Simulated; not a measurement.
Band gap by rung: wurtzite alloy of ZnO and MgO (26 of 96 Zn sites exchanged), 192 atoms

Calculated with an electronic-structure code (PAW, plane waves). The quasirandom cell (share of MgO: 0.271) was relaxed with PBEsol at the single k point (½, ½, ½) (cell lengths and atoms (angles held); 22 s on NVIDIA GB300): a = 12.949 Å, b = 16.861 Å, c = 10.383 Å, α = 90.00°, β = 90.00°, γ = 90.00°. Gaps are single points on those atoms at Γ of the supercell, for fixed nuclei.

Measured:

- Zn0.73Mg0.27O: 3.8 eV, temperature not stated; band gap of film, x = 0.27 (Electrical barriers and their elimination by tuning (Zn,Mg)O composition in Cu(In,Ga)S2: Systematic approach to achieve over 14% power conversion efficiency, 2022)

**Question.** Estimate the gaps by PBE, r²SCAN, HSE06, their order, and how far each misses.

**Answer.** By rung:

```csv
level of theory,gap (eV),less 3.80 eV measured,"wall time, shared host"
PBE,1.40,-2.40,12 s on NVIDIA GB300
r²SCAN,1.86,-1.94,17 s on NVIDIA GB300
HSE06,3.13,-0.67,4.4 min on NVIDIA GB300
```

HSE06: nearest, off by 0.67 eV.

Temperature, zero-point motion and excitons are missing from all rungs, the cell holds one arrangement of the atoms, and its composition can differ a little from the sample's, whose structure and strain the source doesn't always state; a miss isn't the functional's alone.
